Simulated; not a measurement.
Trial structures of Li₂HgBr₄

Li₂HgBr₄ was placed in 8 structures, borrowed from other compounds or built from prototypes, and relaxed with PBEsol and then r2SCAN+rVV10 in a plane-wave code, symmetry kept. Energies are static, from a final single point; gaps are the least over its mesh and special points. Simulated, non-magnetic, generated structures, which need not be known phases.

```csv
start,ends in,volume (Å³/atom),"energy, r2SCAN+rVV10 (meV/atom)","gap, r2SCAN+rVV10 (eV)",shaken (PBEsol)
K2PdCl4 type (No. 123),P4/mmm,28.07,253,0.92,falls 211 meV
K2MgH4 type (No. 139),I4/mmm,29.81,250,1.50,falls 191 meV
Cu2HgI4 type (No. 121),I-42m,27.91,14,2.78,returns (7 atoms)
Zr2FeS4 type (No. 8),C2/m,25.53,22,2.17,returns (7 atoms)
Al2ZnS4 type (No. 82),I-4,28.01,14,2.82,returns (7 atoms)
Li2MnBr4 type (No. 65),Cmmm,24.29,0,2.13,returns (7 atoms)
K2PdF4 type (No. 12),C2/m,26.26,124,1.48,falls 79 meV
Al2ZnSe4 type (No. 6),Pm,26.77,28,2.06,returns (7 atoms)
```
Energies count from the lowest cell; the last column tells what a randomly displaced small cell does when relaxed without symmetry, which tests only the distortions that fit it.

Of the symmetric cells the lowest is the one started from Li2MnBr4 type (No. 65), which ends in Cmmm (No. 65), 14 meV an atom below the next (Cu2HgI4 type (No. 121)). With PBEsol some shaken cells land within 15 meV an atom of the lowest symmetric one. Other structures, not tried here, could lie lower.

The cells shaken are PBEsol's, whose volumes can differ from those tabled by ten per cent. The falls are PBEsol's, in meV an atom on the shaken cell's own mesh; a cell that falls isn't a minimum, and its place in the table may change once it distorts.

The cells in order of energy (the first three):
- Li2MnBr4 type (No. 65): Cmmm, 24.29 Å³ an atom. Around Li lie 6 Br at 2.76–2.79 Å; around Hg lie 6 Br at 2.80–2.82 Å; around Br lie 2 Li at 2.79 Å and 2 Hg at 2.80 Å; around Br lie 4 Li at 2.76 Å and 1 Hg at 2.82 Å.
- Cu2HgI4 type (No. 121): I-42m, 27.91 Å³ an atom. Li has 4 Br at 2.51 Å; Hg has 4 Br at 2.65 Å; Br has 2 Li at 2.51 Å and 1 Hg at 2.65 Å.
- Al2ZnS4 type (No. 82): I-4, 28.01 Å³ an atom. Around Li lie 4 Br at 2.51 Å; around Hg lie 4 Br at 2.65 Å; around Br lie 2 Li at 2.51 Å and 1 Hg at 2.65 Å.

The lowest symmetric cell:
```
CELL_PARAMETERS angstrom
3.86898 -5.57787 0.00000
3.86898 5.57787 0.00000
0.00000 0.00000 3.93874
ATOMIC_POSITIONS crystal
Li 0.50000 0.00000 0.50000
Li 0.00000 0.50000 0.50000
Hg 0.00000 0.00000 0.00000
Br 0.74353 0.74353 0.50000
Br 0.25647 0.25647 0.50000
Br 0.74682 0.25318 0.00000
Br 0.25318 0.74682 0.00000
```

Spin-orbit coupling is left out; in compounds of Pb, Bi, Tl or Hg it can lower a gap by up to about 1 eV, split its edges or invert the bands.

Wall-clock times with 7 atoms in the input: r2SCAN+rVV10 single point (8 runs), 13 to 45 s each; PBEsol relaxation (16 runs), 18 s to 3.4 min each; r2SCAN+rVV10 relaxation (8 runs), 40 s to 3.3 min each. They ran on 4 threads of Arm Neoverse V1 or Arm Neoverse V2. Launch command: `dft run input.yaml --threads 4 --pin off --max-ram 4608MiB --backend cpu --events-out ev --progress --plain --runs-dir out`. The times give a sense of scale, and aren't a controlled comparison. The hosts were shared, and the program was a development build.
